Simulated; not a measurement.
A strain series on LaN (rocksalt): isotropic on every length

LaN (rocksalt), relaxed with r2SCAN in a PAW code, then strained (isotropic on every length; changes of length per length, axes as in the cell below) with the atoms relaxed again within the symmetry that is left. The symmetry is Fm-3m (No. 225, cubic); a = 5.306 Å in the conventional setting, 18.67 Å³ an atom. La is surrounded by 6 N at 2.65 Å; N is surrounded by 6 La at 2.65 Å. No spin polarisation and no zero-point or thermal motion.

```xyz
2
Lattice="0.0000 2.6528 2.6528 2.6528 0.0000 2.6528 2.6528 2.6528 0.0000" Properties=species:S:1:pos:R:3 pbc="T T T"
La    0.0000    0.0000    0.0000
N     2.6528    2.6528    2.6528
```

Gaps are the least over each mesh (HSE06 6×6×6 when unstrained) and the special points, which keep their unstrained names.

```tsv
strain (%)	gap, HSE06 (eV)	edges, HSE06
-4.0	none (overlap 0.008)	–
-3.11	0.162	X
0.0	0.787	X
+2.87	1.033	X
+4.76	1.137	X
```

The HSE06 gap opens between -4.0 and -3.11 %.

The runs are scalar-relativistic, without spin-orbit coupling.

Gaps or overlaps of about a tenth of an eV are at the limit of these meshes: between the points read a gap can be smaller or closed.

The meshes of the hybrids are coarse, so their gaps aren't converged to the digits shown.

Timing: 5 timed runs behind this (HSE06 single point; inputs of 2 atoms) took 34 to 73 s of wall time each (median 54 s), on 2 to 4 threads of AMD EPYC 7R43 (Zen 3) or Intel Xeon 6975P-C (Granite Rapids), where recorded. Some hosts were shared with other jobs. The program was a development build.
